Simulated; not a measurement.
The calculation used DFT PBE, scalar-relativistic, plane waves, PAW. Settings: cutoff 420 eV, Γ-centred meshes spaced at most about 0.3 Å⁻¹, and about 0.25 Å⁻¹ or finer for metals (2π included), Gaussian smearing. No spin polarisation.

Each guess is relaxed in cell and atoms at zero pressure, on a coarse mesh first where it starts far from rest and then on a converged one. The steps can't lower the symmetry of the start, but it can rise. Energies are static (0 K, no zero-point motion).

Two unrelaxed guesses for BiSb₃O:

A.

```yaml
crystal:
  lattice:
    - [4.80801, 0.00000, 0.00000]
    - [0.00000, 4.80801, 0.00000]
    - [0.00000, 0.00000, 4.80801]
  atoms:
    - { symbol: Sb, position: [0.50000, 0.00000, 0.00000] }
    - { symbol: Sb, position: [0.00000, 0.50000, 0.00000] }
    - { symbol: Sb, position: [0.00000, 0.00000, 0.50000] }
    - { symbol: Bi, position: [0.00000, 0.00000, 0.00000] }
    - { symbol: O, position: [0.50000, 0.50000, 0.50000] }
```

B.

```yaml
crystal:
  lattice:
    - [5.28936, 0.00000, 0.00000]
    - [-2.64468, 4.58072, 0.00000]
    - [0.00000, 0.00000, 6.09721]
  atoms:
    - { symbol: Sb, position: [0.50000, 0.00000, 0.00000] }
    - { symbol: Sb, position: [0.00000, 0.50000, 0.00000] }
    - { symbol: Sb, position: [0.50000, 0.50000, 0.00000] }
    - { symbol: Bi, position: [0.00000, 0.00000, 0.00000] }
    - { symbol: O, position: [0.00000, 0.00000, 0.50000] }
```

Question: Which guess leads to the lower structure, and by how much?

Answer: B ends lower, by 1.24 eV/atom. A: Pm-3m at 22.2 Å³/atom → Pm-3m at 39.6 Å³/atom; B: P6/mmm at 29.5 Å³/atom → P6/mmm at 30.8 Å³/atom. Counting Bi or Sb atoms around O (for each partner element, those within 1.25 times its shortest distance or 1.15 times the sum of covalent radii, where it is the nearest in units of that sum or under 1.3; the shortest distance is added where it exceeds 1.18 times the sum of covalent radii), the end of A has O 12 from 4.1 Å and the end of B has O 2. End of A. Conventional cell: a = 5.831 Å. Sb is surrounded by 2 Bi at 2.92 Å, 4 O at 4.12 Å and 8 Sb at 4.12 Å; around Bi lie 6 Sb at 2.92 Å; O is surrounded by 12 Sb at 4.12 Å (long against the sum of covalent radii). End of B. Conventional cell: a = 6.496 Å, c = 4.218 Å. Sb is surrounded by 4 Sb at 3.25 Å, 2 Bi at 3.25 Å, 4 O at 3.87 Å and 2 Sb at 4.22 Å; Bi is surrounded by 2 O at 2.11 Å and 6 Sb at 3.25 Å; around O lie 2 Bi at 2.11 Å and 12 Sb at 3.87 Å.

Ends held by symmetry can be saddle points. Neither end is the lowest form computed: that has space group I-4m2 (No. 119) and lies 0.39 eV/atom below the better end. Even the lowest of the cells shown lies +0.27 eV/atom against the elements. These runs have no spin–orbit coupling, which can matter for Bi and Sb. O stands nearly free of neighbours here, and without spin polarisation the energy of such atoms comes out too high. Some structure types and database cells were kept out of the candidates from the start, so a known form may be missing.
